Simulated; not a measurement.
# 4 guesses for Al3Ge2Ru and where they end

Method: DFT PBE, scalar-relativistic, plane waves, PAW. Settings: cutoff 420 eV, Γ-centred meshes spaced at most about 0.3 Å⁻¹, and about 0.25 Å⁻¹ or finer for metals (2π included), Gaussian smearing. No spin polarisation in the final relaxations.

Each guess was relaxed in cell and atoms at zero pressure, within the symmetry of its start. All energies are static (0 K, no zero-point motion). Coordination counts Ge atoms around Al and Ru (those within 1.25 times the shortest such distance or 1.15 times the sum of covalent radii; a plus sign parts nearer from farther groups; the shortest distance is added where it is long for a bond; a slash parts the counts of unlike sites).

| guess | made from | start group | V start (Å³/atom) | end group | V end (Å³/atom) | coordination at the end | gap on mesh (eV) | E over the lowest end (meV/atom) |
| --- | --- | --- | --- | --- | --- | --- | --- | --- |
| 1 | random cell | P4mm | 16.2 | P4mm | 16.9 | Al 2+2/1+4, Ru 1 | 0 | 0 |
| 2 | CsCu3O2 type | P-3m1 | 18.9 | P6/mmm | 17.4 | Al 4, Ru 6 | 0 | 641 |
| 3 | Eu2Si3Au type | P-6m2 | 17.8 | P-6m2 | 16.6 | Al 6 from 3.0 Å, Ru 6 | 0 | 323 |
| 4 | Pr3MgAl2 type | P4/mmm | 19.8 | ? | ? | ? | ? | ? |

Guess 4 as it starts:

```cif
data_structure
_symmetry_space_group_name_H-M 'P4/mmm'
_symmetry_Int_Tables_number 123
_cell_length_a 3.3502
_cell_length_b 3.3502
_cell_length_c 10.6085
_cell_angle_alpha 90.000
_cell_angle_beta 90.000
_cell_angle_gamma 90.000
_cell_volume 119.07
loop_
_atom_site_label
_atom_site_type_symbol
_atom_site_symmetry_multiplicity
_atom_site_Wyckoff_symbol
_atom_site_fract_x
_atom_site_fract_y
_atom_site_fract_z
_atom_site_occupancy
Al1 Al 2 h 0.50000 0.50000 0.17872 1
Al2 Al 1 d 0.50000 0.50000 0.50000 1
Ge1 Ge 2 g 0.00000 0.00000 0.33344 1
Ru1 Ru 1 a 0.00000 0.00000 0.00000 1
```

Problem. Fill in the missing row: what does this guess relax into, and where does it rank?

Solution. It ends in space group P4/mmm (No. 123), with a = 3.123 Å, c = 9.937 Å, 16.2 Å³/atom and no gap. It lies 32 meV/atom over the lowest end, above guess 1 and below guess 3. Counting Ge atoms around Al and Ru, this end has Al 4/8 from 2.9 Å, Ru 2 and the lowest (guess 1) has Al 2+2/1+4, Ru 1.

```
Al Ge Ru
1.0
     3.12272    0.00000    0.00000
     0.00000    3.12272    0.00000
     0.00000    0.00000    9.93739
Al Ge Ru
3 2 1
Direct
  0.50000 0.50000 0.13777
  0.50000 0.50000 0.50000
  0.50000 0.50000 0.86223
  0.00000 0.00000 0.31380
  0.00000 0.00000 0.68620
  0.00000 0.00000 0.00000
```

Formation energies are uncorrected and refer to the elements' standard structures at the same level.

Problem. Is the lowest end bound against the elements?

Solution. Yes: its formation energy is −0.14 eV/atom. A negative formation energy is needed for stability but isn't enough: competing phases decide.

Cells relaxed within their symmetry can be saddle points. A lower structure may well exist outside this small set. Some candidate types were left out of the draw beforehand, so a known form may be missing.

Cost: 4 of the runs behind this (PBE cell relaxation; inputs of 6 atoms) took 48 s to 2.4 min of wall time each, on one thread of Arm Neoverse V2. Launch command: `dft run input.yaml --threads 1 --pin off --max-ram 2560MiB --backend cpu --events-out ev --progress --plain --runs-dir out`. The hosts were shared, and the program was a development build.
